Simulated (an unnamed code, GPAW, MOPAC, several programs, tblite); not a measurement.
**Many methods on one cell: HfOTe (Janus 2H monolayer)**

HfOTe as a Janus 2H monolayer, relaxed with r2SCAN in the unnamed code, was computed with several methods. The sheet's in-plane cell has a = 3.449 Å, b = 3.449 Å (γ = 120.0°), and its outermost atoms lie 2.94 Å apart along the normal. Hf is surrounded by 3 O at 2.16 Å and 3 Te at 2.89 Å; O is surrounded by 3 Hf at 2.16 Å and 1 Te at 2.94 Å; Te is surrounded by 3 Hf at 2.89 Å and 1 O at 2.94 Å. Simulation only: spin-unpolarised, and no claim that this is the phase found in nature.

```yaml
crystal:
  lattice:
    - [3.44873, 0.00000, 0.00000]
    - [-1.72437, 2.98669, 0.00000]
    - [0.00000, 0.00000, 30.79940]
  atoms:
    - { symbol: Hf, position: [0.33333, 0.66667, 0.30576] }
    - { symbol: O, position: [0.66667, 0.33333, 0.33317] }
    - { symbol: Te, position: [0.66667, 0.33333, 0.23771] }
```
Two periodic directions, a and b.

Gaps and times are for a single point on this cell. Times are rough, from shared hosts (Arm Neoverse N1), and each method has its own mesh and cell size. PM6 (MOPAC): levels, charges or heat of formation failed a check of plausibility, so no values are given. PM6 (MOPAC), PM7 (MOPAC), GFN1-xTB (tblite) treat a cluster of cells at its zone centre, which samples few k points: where these miss a band edge, the gap comes out too large for that reason alone. Gaps from k meshes are read at a limited set of points (mesh, symmetry points, PBE's band edges), so each method's own least gap may be somewhat smaller. xTB and the PM methods were fitted mostly to molecules, and can miss a solid's gap by electronvolts. Minimal bases can be far off for gaps. d marks a direct gap, i an indirect one (no mark: not told apart), a dash a value that wasn't computed or didn't pass its checks.

```tsv
method	kind	gap (eV)	atoms computed	processor time
GFN1-xTB (tblite)	tight binding	0.02	27	–
PM7 (MOPAC)	semi-empirical	5.38	27	–
light PBE (260 eV and a coarse mesh)	light plane-wave	overlap 0.43	3	9.6 s
PBE	semilocal	overlap 0.44	3	37 s
PBE/single zeta (GPAW)	small basis	overlap 0.42	3	–
PM6 (MOPAC)	semi-empirical	–	27	–
r2SCAN	semilocal	overlap 0.28	3	97 s
```

Runs without a result: GFN2-xTB (tblite) (single point).

With PBE and r2SCAN the bands overlap or touch, or nearly. Semilocal functionals can close a real gap, so this doesn't show a metal; small gaps of other methods may in turn close between the points read or with spin-orbit coupling, and the solid may be a semimetal.

Spin-orbit coupling is left out, which matters wherever the heavy atoms make up the band edges.
